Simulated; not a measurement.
Computed with an electronic-structure code, DFT PBE, scalar-relativistic, plane waves, PAW. Cutoff 420 eV, Γ-centred meshes of about 0.25 Å⁻¹ or finer for metals and 0.3 Å⁻¹ for insulators (2π included), Gaussian smearing. No spin polarisation.

All energies are static (0 K, no zero-point motion).

Compare these two cells of Zn3S5, each relaxed at this level.

A.

```xyz
8
Lattice="2.8572 -2.6245 0.0000 2.8572 2.6245 0.0000 -0.6721 0.0000 10.8342" Properties=species:S:1:pos:R:3 pbc="T T T"
Zn    2.1372   -0.0336    8.1283
Zn    2.9051   -0.0336    2.7058
Zn    2.8572   -2.5917    0.0000
S     3.5946    1.3090    6.7775
S     2.5212   -1.5878    5.4171
S     1.4477    1.3090    4.0566
S     3.6191   -1.2852    9.4824
S     1.4232   -1.2852    1.3518
```

B.

```xyz
8
Lattice="3.9328 0.0000 0.0000 -1.9664 3.4059 0.0000 0.0000 0.0000 13.3202" Properties=species:S:1:pos:R:3 pbc="T T T"
Zn    0.0000    0.0000   13.3008
Zn    0.0000    2.2706    3.0552
Zn    1.9664    1.1353    8.1459
S     0.0000    0.0000    2.3506
S     1.9664    1.1353   10.4626
S     1.9664    1.1353   12.5350
S     0.0000    2.2706    5.3990
S     0.0000    2.2706    7.4491
```

Question: Which would you expect to be lower, and how large is the difference?

Answer: A is lower, by 185 meV/atom. A has space group C2 (No. 5), 20.3 Å³/atom and no gap on its mesh; B has space group P3m1 (No. 156), 22.3 Å³/atom and no gap. A holds S–S units of three or more atoms (shortest 2.26 Å); B holds S–S pairs (shortest 2.05 Å). The denser one is the lower, and pressure would at first widen the difference. In A, Zn on a site of symmetry 1 is surrounded by 4 S at 2.33–2.40 Å; Zn on a site of symmetry 2 is surrounded by 4 S at 2.36 Å; around S on a site of symmetry 1 lie 1 S at 2.26 Å and 2 Zn at 2.33–2.40 Å; 2 more sites not described. In B, Zn on its first site has 4 S at 2.37–2.40 Å; Zn on its second site is surrounded by 4 S at 2.34–2.38 Å; around S on its first site lie 4 Zn at 2.37–2.38 Å; 5 more sites not described. Both come from trial cells of a structure search, whose lowest cell (P1, 19.1 Å³/atom) lies 49 meV/atom below the lower of the two.

The zero gap of P3m1 may come from the functional, which often closes small gaps, or the cell may be a true semimetal. Cells relaxed within their symmetry can be saddle points. Some structure types and database cells were kept out of the candidates from the start, so a known form may be missing.

Time and hardware: 3 of the runs behind this (PBE cell relaxation; inputs of 8 atoms) took 2.5 to 9.3 min of wall time each, on 1 to 4 threads of Intel Xeon at 2.5 GHz (Skylake/Cascade Lake). Launch command of the longest: `dft run input.yaml --threads 1 --pin off --max-ram 2560MiB --backend cpu --events-out ev --progress --plain --runs-dir out`. The hosts were shared, and the program was a development build.
